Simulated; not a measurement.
input.yaml

```yaml
crystal:
  lattice:
    - [2.8647510721, 0.0, 0.0]
    - [0.0, 2.8647510721, 0.0]
    - [0.0, 0.0, 2.8666996307]
  atoms:
    - { symbol: Cr, position: [1.0, 0.0, 0.0], spin: 1.005 }
    - { symbol: Cr, position: [0.5, 0.5, 0.5], spin: -1.005 }
hamiltonian:
  xc: pbe
  pseudopotentials:
    kind: paw
    paw:
      Cr: "pseudopotentials/Cr.paw"
basis:
  ecutwfc: 420
  fft_grid_basis: typed
kpoints:
  mp_grid: { grid: [18, 18, 18], shift: [0, 0, 0] }
magnetization:
  spin_polarized: true
scf:
  occupations: { method: fermi_dirac, width: 0.05 }
output:
  write_density: true
  write_potential: true
  elf: true
  volumetric_format: npy
```

Terminal output

```
Engine: dft, x86_64-unknown-linux-gnu
Pseudopotentials: kind: paw
Pseudopotential: Cr, paw, valence charge 14, recommended cutoff 420 eV (normal) 
Functional definition: PBE
  parameter kappa = 0.804
  parameter beta = 0.06672455060314922
  exchange = pbe_x(kappa = kappa, mu = beta*pi^2/3)
  correlation = pbe_c(beta = beta)
Crystal: 2 atoms, lattice volume = 23.526 Å³
Basis set: ecut = 420 eV, 461 PW (Γ)
Bands: 20, of which v1, the nominal top of the filled ones, is band 14 counted from 1 (13 counted from 0)
Symmetry: 16 space group operations
Space group: P4/mmm (ITA 123), of the structure as read, at distance tolerance 2.9e-5 Å
Magnetic group: BNS 123.350 (UNI 1010), of the structure as read, at distance tolerance 2.9e-5 Å
k-points: 550 of 5832
Non-local potential: Cr, projectors of the file, l = 0: 3, l = 1: 2, l = 2: 3, l = 3: 1
PAW form: soft (Blöchl's): semilocal exchange-correlation on the pseudo side does not see the compensation charge
PAW one-centre angular grid: Cr, 590 points (default); XC on 64 Gauss nodes
Initial density: superposition of atomic densities (chi_scale 0.1, normalization cell)
Starting moments: Σ|m| = 2.01 μB on 2 of 2 sites
Starting magnetic order: antiferromagnet; a translation exchanges its spin sublattices: spin-degenerate at every k-point
Initial wavefunctions: pseudopotential atomic-orbital guess
Functional: x = pbe(κ = 0.804, μ = 0.2195149727645171), c = pbe(β = 0.06672455060314922)
SCF iter   1: F=—  HF=-6760.567917 eV  |F-HF|=—  |Δ(HF+E_count)|=         —  Δρ=1.36e-1 (↑1.36e-1 ↓1.36e-1)  dr2=1.12e1  dr2_m=8.66e-1  M=0.000 μB ∫|m|=0.368 μB  β_m=0.30  ethr=3.10e-3  ⟨swp⟩=3.5  Hψ=38139  notcnv=0
Mixer restart at iter 1: flushing history
SCF iter   2: F=—  HF=-6756.835875 eV  |F-HF|=—  |Δ(HF+E_count)|=    3.73e0  Δρ=7.46e-2 (↑7.46e-2 ↓7.46e-2)  dr2=3.53e0  dr2_m=2.70e-1  M=0.000 μB ∫|m|=0.546 μB  β_m=0.46  ethr=3.10e-3  ⟨swp⟩=2.0  Hψ=24979  notcnv=0  defer=351
SCF iter   3: F=—  HF=-6755.472369 eV  |F-HF|=—  |Δ(HF+E_count)|=    1.36e0  Δρ=2.33e-2 (↑2.33e-2 ↓2.33e-2)  dr2=5.26e-2  dr2_m=7.60e-2  M=0.000 μB ∫|m|=1.168 μB  β_m=0.61  ethr=3.10e-3  ⟨swp⟩=2.3  Hψ=22422  notcnv=0  defer=347
SCF iter   4: F=—  HF=-6755.497398 eV  |F-HF|=—  |Δ(HF+E_count)|=         —  Δρ=2.25e-2 (↑2.25e-2 ↓2.25e-2)  dr2=2.89e-2  dr2_m=9.61e-2  M=0.000 μB ∫|m|=1.559 μB  β_m=0.61  ethr=1.88e-4  ⟨swp⟩=2.7  Hψ=24494  notcnv=0  defer=82
Mixer restart at iter 4: flushing history
SCF iter   5: F=—  HF=-6755.501568 eV  |F-HF|=—  |Δ(HF+E_count)|=   4.17e-3  Δρ=1.06e-2 (↑1.06e-2 ↓1.06e-2)  dr2=1.19e-2  dr2_m=2.06e-2  M=0.000 μB ∫|m|=1.602 μB  β_m=0.72  ethr=1.03e-4  ⟨swp⟩=2.4  Hψ=21871  notcnv=0  defer=58
SCF iter   6: F=—  HF=-6755.518559 eV  |F-HF|=—  |Δ(HF+E_count)|=   1.70e-2  Δρ=1.88e-2 (↑1.88e-2 ↓1.88e-2)  dr2=3.34e-2  dr2_m=6.55e-2  M=0.000 μB ∫|m|=1.902 μB  β_m=0.19  ethr=4.25e-5  ⟨swp⟩=2.0  Hψ=22608  notcnv=0  defer=34  recentre
SCF iter   7: F=—  HF=-6755.502764 eV  |F-HF|=—  |Δ(HF+E_count)|=   1.58e-2  Δρ=7.31e-3 (↑7.31e-3 ↓7.31e-3)  dr2=8.24e-3  dr2_m=9.06e-3  M=0.000 μB ∫|m|=1.804 μB  β_m=0.55  ethr=4.25e-5  ⟨swp⟩=2.1  Hψ=23943  notcnv=0  defer=10
SCF iter   8: F=—  HF=-6755.501506 eV  |F-HF|=—  |Δ(HF+E_count)|=   1.26e-3  Δρ=3.54e-3 (↑3.54e-3 ↓3.54e-3)  dr2=3.46e-4  dr2_m=2.60e-3  M=0.000 μB ∫|m|=2.222 μB  β_m=0.66  ethr=2.94e-5  ⟨swp⟩=2.1  Hψ=18904  notcnv=0  defer=15
SCF iter   9: F=—  HF=-6755.501441 eV  |F-HF|=—  |Δ(HF+E_count)|=   6.48e-5  Δρ=2.22e-4 (↑2.22e-4 ↓2.22e-4)  dr2=3.25e-5  dr2_m=1.26e-6  M=0.000 μB ∫|m|=2.158 μB  β_m=0.83  ethr=1.23e-6  ⟨swp⟩=2.1  Hψ=16496  notcnv=0  defer=9
SCF iter  10: F=—  HF=-6755.501461 eV  |F-HF|=—  |Δ(HF+E_count)|=   1.93e-5  Δρ=1.62e-4 (↑1.62e-4 ↓1.62e-4)  dr2=1.86e-6  dr2_m=5.15e-6  M=0.000 μB ∫|m|=2.168 μB  β_m=0.91  ethr=1.16e-7  ⟨swp⟩=2.0  Hψ=14286  notcnv=0  defer=9
SCF iter  11: F=—  HF=-6755.501461 eV  |F-HF|=—  |Δ(HF+E_count)|=   4.76e-8  Δρ=1.06e-5 (↑1.06e-5 ↓1.06e-5)  dr2=1.20e-8  dr2_m=2.13e-8  M=0.000 μB ∫|m|=2.167 μB  β_m=0.96  ethr=6.63e-9  ⟨swp⟩=2.7  Hψ=17714  notcnv=0  defer=9
SCF iter  12: F=-6755.501461 eV  HF=-6755.501461 eV  |F-HF|=1.33e-10  |Δ(HF+E_count)|=   1.16e-8  Δρ=1.19e-6 (↑1.19e-6 ↓1.19e-6)  dr2=2.12e-11  dr2_m=3.02e-10  M=0.000 μB ∫|m|=2.166 μB  ethr=4.28e-11  ⟨swp⟩=1.1  Hψ=31435  notcnv=0
SCF 1 converged in 12 iterations: F = -6755.501461 eV  dr2 = 2.12e-11
SCF converged after 12 iterations
Magnetization: 0.0000 μB (14.0000 up, 14.0000 down)
Absolute magnetization: 2.1665 μB (∫|ρ↑−ρ↓|, with the PAW one-centre terms)
Spin contamination: 0.4578 ħ² per cell (⟨S²⟩ above its minimum at these occupations)
Per-site moments (μB) at R_I (Å): [(1.0105103145706513, 1.0236228056501526), (-1.0105103145706513, 1.0236228056501526)]
Free energy (F): -6755.501461 eV
Harris-Foulkes:  -6755.501461 eV  (|F-HF|=1.33e-10)
Internal energy: -6755.496285 eV  (E = F + TS)
E sigma→0 (E₀):  -6755.498873 eV
Entropy (-TS):   -0.005175 eV (-2.588 meV/atom)
Fermi energy:    19.007554 eV
--- Per-component energies (eV) ---
  E_band       = -298.027639
  E_kinetic    = 686.392063
  E_local      = -2383.681869  (includes V_loc(G=0)·N_el)
  E_nonlocal   = 157.520487
  E_hartree    = 1039.125184
  E_xc         = -280.266599
  E_vxc        = -357.578693  (∫ρ·V_xc dr)
  E_paw        = -2390.054257  (= ΣΔE_a)
  E_vpaw       = -478.930963  (= ΣTr[D̂ρ^β])
  E_aug_tail   = 0.000685  (compensation charges beyond the density's cutoff)
  E_ewald      = -3584.531979
  E_smearing   = -0.005175  (= −TS)
  E_closure    = 0.000000  (closes the sum)
  Σ components = -6755.501461   (vs F -6755.501461, Δ=0.00e0)
--- Band table (eV; the first three rows and the last of 1100) ---
  k-point 0 ↑: bands = ["-53.1422", "-52.0061", "-24.4677", "-24.4665", "-24.4665", "-23.2381", "-23.2372", "-23.2372", "11.2093", "14.8388", "14.8410", "18.1408", "18.1408", "18.1461", "20.2736", "20.2793", "21.6350", "21.6359", "21.6359", "29.4409"]
  k-point 1 ↑: bands = ["-53.1410", "-52.0064", "-24.4702", "-24.4640", "-24.4640", "-23.2454", "-23.2392", "-23.2392", "11.2764", "14.8754", "14.8766", "18.1361", "18.1361", "18.1675", "20.2267", "20.2971", "21.5468", "21.5468", "21.6085", "29.1003"]
  k-point 2 ↑: bands = ["-53.1378", "-52.0073", "-24.4775", "-24.4568", "-24.4568", "-23.2665", "-23.2448", "-23.2448", "11.4751", "14.9781", "14.9848", "18.1241", "18.1241", "18.2310", "20.0878", "20.3491", "21.3025", "21.3025", "21.5304", "28.2397"]
  k-point 549 ↓: bands = ["-53.0734", "-51.9848", "-24.5176", "-24.5176", "-24.5173", "-23.4514", "-23.4514", "-23.4514", "16.4521", "16.4553", "16.4553", "17.1251", "17.1278", "17.1278", "20.2141", "20.2174", "21.0852", "21.0886", "29.0527", "29.0527"]
```

Command:

```sh
dft run input.yaml --threads 1 --pin off --max-ram 3584MiB --backend cpu --events-out ev --progress --plain --runs-dir out
```

On 1 thread of Intel(R) Xeon(R) Platinum 8259CL CPU @ 2.50GHz (Skylake/Cascade Lake) (shared host) this took about 48 s of wall time and 48 s of CPU time.
